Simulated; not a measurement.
**Ga started on a Be site next to a C vacancy in antifluorite Be2C, 95 atoms, charge 0**

Method: DFT, PBEsol, PAW, plane waves.

Command:

```sh
dft run in.yaml --threads 8 --pin off --max-ram 13300MiB --runs-dir r --events-out ev --progress --plain
```

The input less its lattice and atoms (starting moments on atoms near the defect: 1 μB in all):

```yaml
crystal:
  symmetry: { detect: false }
kpoints:
  mp_grid: { grid: [1, 1, 1], shift: [0.25, 0.25, 0.25] }
hamiltonian:
  xc: pbesol
magnetization:
  spin_polarized: true
scf:
  occupations: { method: fermi_dirac, width: 0.01 }
relax:
  f_tol: 0.03
  max_steps: 80
  escape_saddle: false
  adjacent_minimum: "off"
output:
  forces: true
  eigenvalues: true
  populations: true
```

Start:

```
Be Ga C
1.0
     8.62128    0.00000    0.00000
     0.00000    8.62128    0.00000
     0.00000    0.00000    8.62128
Be Ga C
63 1 31
Direct
  0.37534 0.12430 0.12131
  0.37835 0.12384 0.62739
  0.37373 0.62470 0.12428
  0.88055 0.12450 0.12476
  0.87675 0.12535 0.62857
  0.87346 0.62322 0.12210
  0.87247 0.62489 0.62509
  0.12674 0.37596 0.12565
  0.12416 0.37688 0.62423
  0.12648 0.87427 0.12546
  0.12768 0.87417 0.62593
  0.62948 0.37224 0.12613
  0.62542 0.37574 0.62599
  0.62480 0.87126 0.12573
  0.62663 0.87538 0.62670
  0.12581 0.12993 0.37221
  0.12388 0.12298 0.87359
  0.12601 0.62818 0.37373
  0.12528 0.62413 0.87599
  0.62559 0.12190 0.37229
  0.62806 0.12793 0.87324
  0.62637 0.62474 0.37526
  0.62587 0.62375 0.87311
  0.12432 0.12482 0.12607
  0.12238 0.12449 0.62686
  0.12201 0.63009 0.12308
  0.12531 0.62729 0.62584
  0.62707 0.12685 0.12409
  0.62303 0.12485 0.62230
  0.62382 0.62499 0.12816
  0.62515 0.62619 0.62722
  0.37553 0.37064 0.37370
  0.37695 0.37198 0.87482
  0.37212 0.87538 0.37743
  0.37399 0.87315 0.87624
  0.87609 0.37873 0.37503
  0.87596 0.37317 0.87727
  0.87582 0.87596 0.37376
  0.87757 0.87292 0.87599
  0.37424 0.37830 0.12718
  0.37435 0.37807 0.62521
  0.37448 0.87503 0.12724
  0.37594 0.87363 0.62692
  0.87221 0.37454 0.12361
  0.87442 0.37805 0.62652
  0.87505 0.87313 0.12245
  0.87300 0.87332 0.61966
  0.37366 0.12691 0.37408
  0.37386 0.12354 0.87575
  0.37206 0.62126 0.37553
  0.37575 0.62598 0.87365
  0.87703 0.12551 0.37589
  0.87504 0.12609 0.87742
  0.87619 0.62381 0.37164
  0.87550 0.62242 0.87545
  0.12775 0.37554 0.37489
  0.12224 0.37333 0.87866
  0.12924 0.87292 0.37205
  0.12270 0.87395 0.87718
  0.62541 0.37795 0.37689
  0.62197 0.37461 0.87659
  0.62063 0.87551 0.37300
  0.62831 0.87307 0.87501
  0.37368 0.62519 0.62531
  0.99739 0.99759 0.00411
  0.00187 0.99681 0.50171
  0.99884 0.50306 0.99487
  0.00166 0.50001 0.50339
  0.49897 0.99468 0.99743
  0.49897 0.00032 0.50121
  0.50118 0.50190 0.99986
  0.24856 0.24592 0.00192
  0.24826 0.25137 0.50042
  0.25075 0.74833 0.00185
  0.24617 0.75046 0.50268
  0.74952 0.25171 0.99954
  0.75220 0.24883 0.49970
  0.74896 0.75086 0.99936
  0.74841 0.74902 0.50138
  0.24554 0.99861 0.25040
  0.25014 0.00375 0.74843
  0.25202 0.49799 0.24879
  0.25005 0.49862 0.74782
  0.75064 0.99903 0.25426
  0.75262 0.00123 0.75153
  0.75191 0.50143 0.24875
  0.75043 0.49903 0.74818
  0.00392 0.24993 0.25369
  0.00266 0.24877 0.75145
  0.99811 0.74874 0.25082
  0.99671 0.75167 0.74986
  0.49877 0.25285 0.25044
  0.50140 0.24870 0.74685
  0.50135 0.74977 0.25319
  0.49843 0.75151 0.75294
```

Steps:

```csv
step,energy less the first (eV),largest force component (eV/Å)
start,0.000,3.253
1,-1.386,2.236
2,-2.245,0.620
3,-2.518,0.675
4,-2.815,0.961
5,-3.034,0.975
6,-3.058,1.238
7,-3.390,0.227
8,-3.405,0.265
9,-3.413,0.184
10,-3.428,0.020
11,-3.428,0.020
```

End:

```xyz
95
Lattice="8.6213 0.0000 0.0000 0.0000 8.6213 0.0000 0.0000 0.0000 8.6213" Properties=species:S:1:pos:R:3 pbc="T T T"
Be    3.2166    1.0896    1.0929
Be    3.2212    0.9505    5.3926
Be    3.2209    5.3890    0.9529
Be    7.5290    1.0887    1.0919
Be    7.5304    1.0904    5.4161
Be    7.5302    5.4129    1.0937
Be    7.6385    5.3993    5.4026
Be    1.0526    3.2445    1.0747
Be    1.0358    3.2203    5.3982
Be    1.0717    7.5481    1.0642
Be    1.0946    7.5248    5.3756
Be    5.3620    3.2529    1.0939
Be    5.4033    3.2659    5.5133
Be    5.3810    7.5687    1.0879
Be    5.3950    7.5827    5.4287
Be    1.0526    1.0717    3.2476
Be    1.0719    1.0609    7.5513
Be    1.0359    5.3947    3.2238
Be    1.0942    5.3724    7.5282
Be    5.3620    1.0906    3.2558
Be    5.3811    1.0850    7.5719
Be    5.4033    5.5102    3.2704
Be    5.3947    5.4255    7.5860
Be    1.0648    1.0847    1.0878
Be    1.0582    1.0561    5.3952
Be    1.0580    5.3922    1.0595
Be    1.2103    5.3740    5.3774
Be    5.3748    1.1004    1.1035
Be    5.3735    1.0922    5.4131
Be    5.3734    5.4097    1.0959
Be    5.5856    5.5205    5.5234
Be    3.1093    3.2305    3.2344
Be    3.2225    3.2289    7.5715
Be    3.2229    7.5679    3.2321
Be    3.2694    7.5345    7.5377
Be    7.5212    3.2537    3.2566
Be    7.5442    3.2513    7.5683
Be    7.5445    7.5651    3.2545
Be    7.5608    7.5517    7.5551
Be    3.2091    3.2449    1.0831
Be    3.0829    2.9746    5.4942
Be    3.2234    7.5626    1.0648
Be    3.2564    7.3820    5.3956
Be    7.5277    3.2360    1.0957
Be    7.5369    3.2530    5.4163
Be    7.5367    7.5560    1.0926
Be    7.5617    7.5622    5.3978
Be    3.2090    1.0795    3.2484
Be    3.2235    1.0617    7.5658
Be    3.0832    5.4910    2.9766
Be    3.2559    5.3926    7.3850
Be    7.5278    1.0926    3.2391
Be    7.5367    1.0893    7.5594
Be    7.5368    5.4130    3.2562
Be    7.5614    5.3947    7.5655
Be    1.0272    3.2294    3.2328
Be    1.0606    3.1984    7.5626
Be    1.0610    7.5591    3.2016
Be    1.0956    7.5305    7.5336
Be    5.3867    3.2041    3.2071
Be    5.3925    3.2514    7.5912
Be    5.3929    7.5880    3.2544
Be    5.4163    7.5788    7.5821
Ga    3.8534    4.7366    4.7394
C     8.6159    0.0094    0.0125
C     8.6072    0.0125    4.3158
C     8.6069    4.3127    0.0156
C     0.0004    4.3112    4.3145
C     4.3103    0.0294    0.0324
C     4.3112    8.6152    4.3167
C     4.3112    4.3134    8.6184
C     2.1411    2.1468    0.0149
C     2.0943    2.0971    4.3122
C     2.1559    6.4673    8.5995
C     2.1410    6.4718    4.2384
C     6.4522    2.1729    0.0305
C     6.4195    2.2023    4.3381
C     6.4806    6.4843    0.0296
C     6.5165    6.5186    4.3240
C     2.1411    0.0116    2.1502
C     2.1559    8.5963    6.4703
C     2.0945    4.3089    2.1006
C     2.1403    4.2351    6.4757
C     6.4523    0.0274    2.1760
C     6.4805    0.0265    6.4875
C     6.4197    4.3350    2.2054
C     6.5160    4.3209    6.5213
C     8.5897    2.1661    2.1691
C     8.6048    2.1499    6.4811
C     8.6051    6.4779    2.1532
C     0.0287    6.4668    6.4699
C     4.2872    2.1897    2.1931
C     4.3048    2.1205    6.5027
C     4.3050    6.4999    2.1236
C     4.3980    6.5337    6.5368
```

Self-consistency was reached.

Time: 51 s of wall time on 8 threads of an EPYC 9R45 processor, on a host shared with other runs; peak host memory 2 GiB.

Problem. How much energy did the relaxation gain, and which atom moved most?

Solution. 3.43 eV in 11 steps, from a start with small random displacements; atom 64 (Ga) moved 1.12 Å, the median atom 0.05 Å (drift of the whole cell removed).

The moment started at 1 μB and ended at 1.0 μB; no other spin state is shown. The one k point has no symmetry partners, which can distort the end along one axis.
